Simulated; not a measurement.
# Relaxing silicon (dhcp)

Level of theory: DFT, LDA (PW92), plane waves (420 eV) with PAW, scalar-relativistic. (PAW data from PBE, frozen cores regenerated.)

k-point mesh 13×13×4, Fermi-Dirac smearing 0.1 eV, no spin polarisation. Cell and atoms relax.

Starting structure:

```yaml
crystal:
  lattice:
    - [2.7691764586, 0.0, 0.0]
    - [-1.3845882293, 2.3981771607, 0.0]
    - [0.0, 0.0, 9.0441303138]
  atoms:
    - { symbol: Si, position: [0.0, 0.0, 0.0] }
    - { symbol: Si, position: [0.0, 0.0, 0.5] }
    - { symbol: Si, position: [0.3333333333, 0.6666666667, 0.25] }
    - { symbol: Si, position: [0.6666666667, 0.3333333333, 0.75] }
hamiltonian:
  xc: lda
  pseudopotentials:
    kind: paw
    paw:
      Si: "pseudopotentials/Si.paw"
basis:
  ecutwfc: 420
  fft_grid_basis: typed
kpoints:
  mp_grid: { grid: [13, 13, 4], shift: [0, 0, 0] }
magnetization:
  spin_polarized: false
scf:
  occupations: { method: fermi_dirac, width: 0.1 }
relax:
  max_steps: 60
  f_tol: 0.01
  cell: {}
```

**Question.** The pressure at the start is -6.2 GPa. By how much does the volume change?

**Answer.** From 15.02 to 13.88 Å³ per atom, -7.5 %. The final cell has a = 2.684 Å, c = 8.904 Å (c/a = 3.318).

**Question.** How much energy does the relaxation gain?

**Answer.** 24.3 meV per atom.

Path of the relaxation (the plane waves are chosen anew near the end, which can shift the energy a little):

```csv
step,E − E(final) (meV/atom),V (Å³/atom),P (GPa),max force (eV/Å)
0,24.25,15.015,-6.20,0.000
1,0.72,14.064,-1.14,0.000
2,-0.23,13.856,0.23,0.000
3,-0.24,13.889,0.01,0.000
4,0.00,13.889,-0.03,0.000
5,0.00,13.884,0.00,0.000
6,0.00,13.884,0.00,0.000
```

The run behind this (4 atoms in its input) took 11 s of wall time on 2 threads of Arm Neoverse V1. The host was shared, so the time is rough. The program was a development build.
